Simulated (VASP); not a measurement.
# The (1 0 0) face of MgAu in VASP, part 2 of 4

How does the (1 0 0) face of MgAu behave as a surface? The start is a cell from a database of measured crystal structures.

VASP 6.6.1, plane waves and PAW; the level of theory is named at each step.

So far. Step 2 (The bulk reference): Energy at zero smearing: -6.86519 eV.

The database entry behind the starting cell differs from later determinations by our own check (0.1 to 0.3 % short, probably kX units), so it need not match the best structure at ambient conditions.

## (3) Relaxing the slab

This step: PBEsol; plane waves and PAW (Mg, Au) (VASP 6.6.1).

System of this step: MgAu. The cell holds 8 atoms: 4 Mg and 4 Au. Cell: a = 3.259 Å, b = 3.259 Å, c = 26.407 Å, α = 90.0°, β = 90.0°, γ = 90.0°. It derives from MgAu. The (1 0 0) slab of MgAu, cut from the database cell. Vacuum lies along c.

The free atoms relax, while those held by selective dynamics keep their cut positions.

Contents of INCAR:

```
SYSTEM = MgAu
PREC = Normal
ENCUT = 300
EDIFF = 1E-05
NELM = 120
ISMEAR = 1
SIGMA = 0.1
LREAL = .FALSE.
ALGO = Fast
GGA = PS
NBANDS = 34
LORBIT = 11
LWAVE = .FALSE.
LCHARG = .FALSE.
KPAR = 2
IBRION = 2
NSW = 40
ISIF = 2
EDIFFG = -0.03
POTIM = 0.4
MAXMIX = 40
IDIPOL = 3
LDIPOL = .TRUE.
DIPOL = 0.5 0.5 0.5
```

Contents of POSCAR:

```
MgAu
1.0
    3.2590000000      0.0000000000      0.0000000000
    0.0000000000      3.2590000000      0.0000000000
    0.0000000000      0.0000000000     26.4065000000
Mg Au
4 4
Selective dynamics
Direct
    0.5000000000      0.5000000000      0.2840209800  F F F
    0.5000000000      0.5000000000      0.4074375600  F F F
    0.5000000000      0.5000000000      0.5308541500  T T T
    0.5000000000      0.5000000000      0.6542707300  T T T
    0.0000000000      0.0000000000      0.3457292700  F F F
    0.0000000000      0.0000000000      0.4691458500  F F F
    0.0000000000      0.0000000000      0.5925624400  T T T
    0.0000000000      0.0000000000      0.7159790200  T T T
```

Contents of KPOINTS:

```
Automatic mesh
0
Gamma
8 8 1
0 0 0
```

Potentials, in the order of the species: Mg and Au (PBE family, release 64).

Run with:

```
> mpirun -np 2 vasp_std
```

What it wrote:

```text
[banner, memory and clock lines left out]
running    2 mpi-ranks, on    1 nodes
 distrk:  each k-point on    1 cores,    2 groups
 distr:  one band on    1 cores,    1 groups

 POSCAR found type information on POSCAR MgAu
 POSCAR found :  2 types and       8 ions
 [... a notice as in an earlier step ...]

 LDA part: xc-table for (Slater+PW92), standard interpolation
 POSCAR, INCAR and KPOINTS ok, starting setup
 FFT: planning ... GRIDC
 FFT: planning ... GRID_SOFT
 FFT: planning ... GRID
 WAVECAR not read
 entering main loop
       N       E                     dE             d eps       ncg     rms          rms(c)
DAV:   1     0.239497372067E+03    0.23950E+03   -0.15778E+04  1020   0.813E+02
DAV:   2    -0.131612659896E+02   -0.25266E+03   -0.23481E+03  1298   0.193E+02
DAV:   3    -0.278417809216E+02   -0.14681E+02   -0.14362E+02  1220   0.469E+01
DAV:   4    -0.281175313783E+02   -0.27575E+00   -0.27526E+00  1248   0.682E+00
DAV:   5    -0.281245204326E+02   -0.69891E-02   -0.69859E-02  1316   0.105E+00    0.108E+01
RMM:   6    -0.269097442867E+02    0.12148E+01   -0.94015E+00  1026   0.148E+01    0.587E+00
RMM:   7    -0.370203583355E+02   -0.10111E+02   -0.47094E+00  1030   0.650E+00    0.115E+01
RMM:   8    -0.258941474191E+02    0.11126E+02   -0.16778E+00  1030   0.447E+00    0.358E+00
RMM:   9    -0.257564075275E+02    0.13774E+00   -0.47507E-01  1034   0.241E+00    0.165E+00
RMM:  10    -0.256207254342E+02    0.13568E+00   -0.11684E-01  1031   0.134E+00    0.610E-01
RMM:  11    -0.256143977158E+02    0.63277E-02   -0.16518E-02  1044   0.612E-01    0.295E-01
RMM:  12    -0.256141788796E+02    0.21884E-03   -0.82118E-03  1036   0.418E-01    0.166E-01
RMM:  13    -0.256129497321E+02    0.12291E-02   -0.11535E-03  1062   0.132E-01    0.892E-02
RMM:  14    -0.256126458416E+02    0.30389E-03   -0.37047E-04  1022   0.887E-02    0.353E-02
RMM:  15    -0.256126191847E+02    0.26657E-04   -0.75812E-05   908   0.374E-02    0.179E-02
RMM:  16    -0.256126312464E+02   -0.12062E-04   -0.26368E-05   680   0.185E-02    0.160E-02
RMM:  17    -0.256126299508E+02    0.12956E-05   -0.15269E-05   654   0.146E-02
   1 F= -.25612630E+02 E0= -.25610488E+02  d E =-.256126E+02
 curvature:   0.00 expect dE= 0.000E+00 dE for cont linesearch  0.000E+00
 trial: gam= 0.00000 g(F)=  0.218E-01 g(S)=  0.000E+00 ort = 0.000E+00 (trialstep = 0.100E+01)
 search vector abs. value=  0.218E-01
 bond charge predicted
       N       E                     dE             d eps       ncg     rms          rms(c)
DAV:   1    -0.256303173579E+02   -0.17686E-01   -0.27078E+00  1098   0.602E+00    0.128E-01
RMM:   2    -0.256324858743E+02   -0.21685E-02   -0.22438E-02  1030   0.846E-01    0.930E-02
RMM:   3    -0.256324352811E+02    0.50593E-04   -0.42983E-03  1072   0.342E-01    0.549E-02
RMM:   4    -0.256323863364E+02    0.48945E-04   -0.73658E-04  1040   0.137E-01    0.354E-02
RMM:   5    -0.256324027606E+02   -0.16424E-04   -0.26722E-04   949   0.797E-02    0.160E-02
RMM:   6    -0.256323953035E+02    0.74571E-05   -0.58663E-05   788   0.348E-02
   2 F= -.25632395E+02 E0= -.25630384E+02  d E =-.197654E-01
[... from here on, the cycles between the ionic steps are left out ...]
   3 F= -.25656072E+02 E0= -.25654722E+02  d E =-.434419E-01
   4 F= -.25654803E+02 E0= -.25653671E+02  d E =-.421730E-01
   5 F= -.25664632E+02 E0= -.25663721E+02  d E =-.520018E-01
   6 F= -.25664656E+02 E0= -.25663732E+02  d E =-.520257E-01
   7 F= -.25665453E+02 E0= -.25664562E+02  d E =-.797734E-03
   8 F= -.25667164E+02 E0= -.25666370E+02  d E =-.250798E-02
   9 F= -.25667427E+02 E0= -.25666837E+02  d E =-.277163E-02
  10 F= -.25667836E+02 E0= -.25667132E+02  d E =-.318025E-02
  11 F= -.25667853E+02 E0= -.25667186E+02  d E =-.319697E-02
  12 F= -.25667860E+02 E0= -.25667169E+02  d E =-.320389E-02
  13 F= -.25667864E+02 E0= -.25667185E+02  d E =-.320803E-02
  14 F= -.25667864E+02 E0= -.25667179E+02  d E =-.320817E-02
  15 F= -.25668843E+02 E0= -.25668176E+02  d E =-.979525E-03
  16 F= -.25670002E+02 E0= -.25669354E+02  d E =-.213792E-02
  17 F= -.25670316E+02 E0= -.25669647E+02  d E =-.245196E-02
  18 F= -.25670601E+02 E0= -.25669955E+02  d E =-.273744E-02
  19 F= -.25671059E+02 E0= -.25670419E+02  d E =-.457372E-03
  20 F= -.25671538E+02 E0= -.25670902E+02  d E =-.937153E-03
 curvature:  -5.19 expect dE=-0.373E-03 dE for cont linesearch -0.664E-04
 ZBRENT: increasing intervall
 opt :   5.7615  next Energy=   -25.671597 (dE=-0.996E-03)
 bond charge predicted
       N       E                     dE             d eps       ncg     rms          rms(c)
DAV:   1    -0.256687247924E+02    0.28145E-02   -0.40271E+00  1022   0.818E+00    0.981E-02
RMM:   2    -0.256713017020E+02   -0.25769E-02   -0.24468E-02  1031   0.107E+00    0.770E-02
RMM:   3    -0.256716797363E+02   -0.37803E-03   -0.38198E-03  1074   0.387E-01    0.532E-02
RMM:   4    -0.256717682969E+02   -0.88561E-04   -0.11990E-03  1166   0.163E-01    0.182E-02
RMM:   5    -0.256717835675E+02   -0.15271E-04   -0.17857E-04   854   0.515E-02    0.872E-03
RMM:   6    -0.256717905620E+02   -0.69945E-05   -0.16317E-05   650   0.154E-02
  21 F= -.25671791E+02 E0= -.25671133E+02  d E =-.118925E-02
 curvature:  -4.59 expect dE=-0.111E-03 dE for cont linesearch -0.354E-04
 trial: gam= 0.00000 g(F)=  0.242E-04 g(S)=  0.000E+00 ort =-0.124E-03 (trialstep = 0.200E+01)
 search vector abs. value=  0.242E-04
 reached required accuracy - stopping structural energy minimisation
```

It took 96 s on 2 MPI ranks of AMD EPYC 9R45, shared host; peak memory 0.34 GiB.

OUTCAR, selected parts (step 3):

```text
  LATTYP: Found a simple tetragonal cell.
 ALAT       =     3.2590000000
 C/A-ratio  =     8.1026388463

 Subroutine GETGRP returns: Found  8 space group operations
 (whereof  8 operations were pure point group operations)

The static configuration has the point symmetry C_4v.

 Found     15 irreducible k-points:

   k-points           NKPTS =     15   k-points in BZ     NKDIM =     15   number of bands    NBANDS=     34

   dimension x,y,z NGX =    14 NGY =   14 NGZ =  112
   dimension x,y,z NGXF=    28 NGYF=   28 NGZF=  224

   ENCUT  =  300.0 eV  22.05 Ry    4.70 a.u.   4.60  4.60 37.29*2*pi/ulx,y,z

   NELECT =      52.0000    total number of electrons

 dipolmoment           0.000000      0.000000      0.079112 electrons x Angstroem

 E-fermi :   1.2508

 k-point     1 :       0.0000    0.0000    0.0000
  band No.  band energies     occupation
    ...
     22      -2.2048      2.00000
     23      -2.2048      2.00000
     24      -1.9458      2.00000
     25      -0.9669      2.00000
     26       0.2138      2.00000
     27       1.8070     -0.00000
     28       3.4912      0.00000
     29       4.6840      0.00000
     30       5.5564      0.00000
     31       6.0805      0.00000
    ...

 k-point     2 :       0.1250    0.0000    0.0000
  band No.  band energies     occupation
    ...
     22      -2.3383      2.00000
     23      -2.1955      2.00000
     24      -2.0444      2.00000
     25      -0.8534      2.00000
     26       0.4425      2.00000
     27       2.0677     -0.00000
     28       3.7548      0.00000
     29       4.9048      0.00000
     30       5.1374      0.00000
     31       5.8113      0.00000
    ...

  Total       -1.2796348     -1.2796348     -1.3078350      0.0000000     -0.0000000      0.0000000
  in kB       -7.3099949     -7.3099949     -7.4710901      0.0000000     -0.0000000      0.0000000
  external PRESSURE =      -7.3636933 kB  Pullay stress =       0.0000000 kB

  energy-cutoff  :      300.00
  volume of cell :      280.47
      direct lattice vectors                 reciprocal lattice vectors
     3.259000000  0.000000000  0.000000000     0.306842590  0.000000000  0.000000000
     0.000000000  3.259000000  0.000000000     0.000000000  0.306842590  0.000000000
     0.000000000  0.000000000 26.406500000     0.000000000  0.000000000  0.037869464

 POSITION                                       TOTAL-FORCE (eV/Angst)
 -----------------------------------------------------------------------------------
      1.62950      1.62950      7.50000         0.000000      0.000000      0.448570
      1.62950      1.62950     10.75900         0.000000      0.000000     -0.103875
      1.62950      1.62950     14.00842         0.000000      0.000000      0.003591
      1.62950      1.62950     17.27076         0.000000      0.000000     -0.013464
      0.00000      0.00000      9.12950         0.000000     -0.000000     -0.321064
      0.00000      0.00000     12.38850         0.000000      0.000000     -0.040480
      3.25900      0.00000     15.55894        -0.000000      0.000000      0.019553
      0.00000      3.25900     18.71024         0.000000     -0.000000      0.007168
 -----------------------------------------------------------------------------------
    total drift:                                0.000000     -0.000000      0.013899

  FREE ENERGIE OF THE ION-ELECTRON SYSTEM (eV)
  ---------------------------------------------------
  free  energy   TOTEN  =       -25.6717905620 eV

  energy  without entropy=      -25.6698188120  energy(sigma->0) =      -25.67113331

 reached required accuracy - stopping structural energy minimisation

 vacuum level on the upper side and lower side of the slab         5.740         4.376

 total charge
# of ion       s       p       d       tot
------------------------------------------
    1        0.200   0.115   0.017   0.332
    2        0.179   0.154   0.032   0.364
    3        0.183   0.158   0.034   0.375
    4        0.179   0.154   0.035   0.367
    5        0.707   0.353   8.667   9.726
    6        0.699   0.349   8.680   9.728
    7        0.702   0.347   8.681   9.730
    8        0.686   0.198   8.745   9.628
--------------------------------------------------
tot          3.534   1.827  34.889  40.250

[... 7 further parts left out ...]
```

CONTCAR:

```
MgAu
   1.00000000000000
     3.2589999999999999    0.0000000000000000    0.0000000000000000
     0.0000000000000000    3.2589999999999999    0.0000000000000000
     0.0000000000000000    0.0000000000000000   26.4065000000000012
  Mg              Au
     4     4
Selective dynamics
Direct
     0.5000000000000000    0.5000000000000000    0.2840209800000011   F   F   F
     0.5000000000000000    0.5000000000000000    0.4074375599999982   F   F   F
     0.5000000000000000    0.5000000000000000    0.5304914869438242   T   T   T
     0.5000000000000000    0.5000000000000000    0.6540345378928167   T   T   T
     0.0000000000000000    0.0000000000000000    0.3457292699999996   F   F   F
     0.0000000000000000    0.0000000000000000    0.4691458499999968   F   F   F
     1.0000000000000000    0.0000000000000000    0.5892088391328207   T   T   T
     0.0000000000000000    1.0000000000000000    0.7085469171054654   T   T   T
```

The run keeps the 8 symmetry operations of its start, so it cannot find a distortion of lower symmetry.

The steps of the relaxation:

```tsv
step	energy less that of the first step (eV)	largest force (eV/Å)
1	0.0000	0.5258
2	-0.0198	0.4035
3	-0.0434	0.2753
4	-0.0422	0.3698
5	-0.0520	0.0945
6	-0.0520	0.0815
7	-0.0528	0.0716
8	-0.0545	0.0561
9	-0.0548	0.0802
10	-0.0552	0.0403
11	-0.0552	0.0552
12	-0.0552	0.0428
13	-0.0552	0.0502
14	-0.0552	0.0455
15	-0.0562	0.0556
16	-0.0574	0.0683
17	-0.0577	0.0958
18	-0.0580	0.0884
19	-0.0584	0.0576
20	-0.0589	0.0332
21	-0.0592	0.0196
```

The atoms that moved most (Å):

```tsv
atom	dx	dy	dz	length
Au8	0.000	0.000	-0.196	0.196
Au7	0.000	0.000	-0.089	0.089
Mg3	0.000	0.000	-0.010	0.010
Mg4	0.000	0.000	-0.006	0.006
```

Final coordinates:

```cif
data_structure
_symmetry_space_group_name_H-M 'P 1'
_symmetry_Int_Tables_number 1
_cell_length_a 3.2590
_cell_length_b 3.2590
_cell_length_c 26.4065
_cell_angle_alpha 90.000
_cell_angle_beta 90.000
_cell_angle_gamma 90.000
_cell_volume 280.47
loop_
_atom_site_label
_atom_site_type_symbol
_atom_site_fract_x
_atom_site_fract_y
_atom_site_fract_z
_atom_site_occupancy
Mg1 Mg 0.50000 0.50000 0.28402 1
Mg2 Mg 0.50000 0.50000 0.40744 1
Mg3 Mg 0.50000 0.50000 0.53049 1
Mg4 Mg 0.50000 0.50000 0.65403 1
Au5 Au 0.00000 0.00000 0.34573 1
Au6 Au 0.00000 0.00000 0.46915 1
Au7 Au 0.00000 0.00000 0.58921 1
Au8 Au 0.00000 0.00000 0.70855 1
```

Numbers from this step:

* electronic cycles: 146
* electrons: 52
* free energy (TOTEN): -25.67 eV
* energy at zero smearing: -25.67 eV
* Fermi energy: 1.251 eV
* dipole moment: 0, 0, 0.07911 e·Å

The run ended after 21 ionic steps, 0.059 eV below its first step, once the forces on the free atoms met EDIFFG = -0.03.

Only the dipole across the slab is computed (IDIPOL = 3); zeros along the plane are no results.

VASP counts the dipole in electrons times Å, so a positive number points the physical dipole along −c.

[end of part 2 of 4]

[Lines on the potential files, build, host, timing and source positions are cut from VASP's logs without a mark.]

[Logs are printed without paths, hosts, clocks, repeated set-up lines and the standing remarks that a program may print on its own settings, such as how far it seeks lower states.]

[Hosts, paths, dates, database ids (printed as entryN), source tags and the programs' standing remarks are cut or masked in the printed files.]

[In band tables of VASP the shares of atoms and orbitals are scaled to a sum of 1 inside the atoms' spheres.]

[Runs that stopped without an error message from VASP are left out.]
